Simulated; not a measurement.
ThN (rocksalt structure)

**The experiment.** The Crystallography Open Database holds a cell as deposited of cubic ThN (space group Fm-3m), temperature not stated (1980): a = 5.150 Å, 17.07 Å³/atom.

The computed numbers are results of PBE, scalar-relativistic (no spin polarisation) in a plane-wave PAW code at 420 eV, 12×12×12 k-mesh, Gaussian smearing of 0.05 eV. The datasets are the program's generated set soft_2.

```
Th N
1.0
     0.00000    2.58657    2.58657
     2.58657    0.00000    2.58657
     2.58657    2.58657    0.00000
Th N
1 1
Direct
  0.50000 0.50000 0.50000
  0.00000 0.00000 0.00000
```

The start was a prototype's sites filled with these elements; the Crystallography Open Database holds the compound in this structure.

The geometry was relaxed with PBE and stays fixed; the gap of the first row includes a band path, the others are on their meshes. A negative pressure means that the level wants a smaller cell.

```
level    k-mesh  gap (eV)  P (GPa)  f electrons (Löwdin)  rough cost (core-min)
  PBE  12×12×12     metal      0.0                  0.66                      –
```

And under r²SCAN (12×12×12, 500 eV): gap, pressure?

Gap zero (metallic), pressure -0.4 GPa; cost about 8 core-seconds.

Give the gap and the pressure for PBE with spin–orbit coupling (12×12×12).

Gap zero (metallic), pressure -0.4 GPa; cost roughly 21 core-seconds.

What do the gap and the pressure become under PBEsol (12×12×12)?

Gap zero (metallic), pressure -5.2 GPa; cost of the order of 4 core-seconds.

What do the gap and the pressure become under LDA (12×12×12)?

Gap zero (metallic), pressure -8.0 GPa; cost of the order of 4 core-seconds.

And under HSE06 (8×8×8): gap, pressure?

Gap zero (metallic), pressure -3.2 GPa; cost roughly 2.7 core-minutes.

**Reading the ladder.**

To first order a pressure P at this geometry moves the equilibrium volume by ΔV/V ≈ P/B0, with B0 = 178 GPa from PBE's equation of state: PBEsol −5.17/178.4 = −2.9 %, about 16.8 Å³/atom; LDA −8.01/178.4 = −4.5 %, about 16.5 Å³/atom; HSE06 −3.21/178.4 = −1.8 %, about 17.0 Å³/atom (from 17.31). These are estimates, not relaxations.

The database's cell has 17.07 Å³/atom; among these estimates HSE06 comes closest.

The pressures rise from LDA over PBEsol to PBE. The gradient terms favour an uneven density and so weaken the binding; PBEsol's are smaller than PBE's, and LDA has none.

**Comparison.** The computed cell (5.173 Å, 17.31 Å³/atom) differs from the database's by +1.4 % in volume, about +0.4 % in length. PBE usually overestimates volumes by a few per cent.

The cell is a metal with an odd number of electrons, and spin polarisation wasn't tried.

The hybrid's mesh is coarser. The hybrid's pressure is less tightly converged. Pressures are a third of the stress tensor's trace; costs are rough, on shared cores.

ThN is metallic at every level tried, as electron counting suggests. Thorium has four valence electrons and nitrogen takes up three to fill its 2p shell, which leaves one per formula unit for bands of mainly Th 6d character. The bonding is thus partly ionic, with covalent N 2p–Th 6d and 5f mixing and a metallic contribution from the remaining electron. The f population of 0.66 probably reflects this mixing and the overlap of the projection functions more than a localised 5f electron, so it doesn't imply an f¹ ion.

Spin–orbit coupling changes the pressure only slightly, much less than going from PBE to PBEsol or LDA. This fits 5f states that are largely empty and contribute to the bonding mainly through hybridisation, although the coupling may still split individual bands noticeably.

The agreement of the cell volumes supports the description of the bonding, but it doesn't single out a best functional, since thermal expansion and nitrogen vacancies in real samples can shift the lattice constant by comparable amounts.
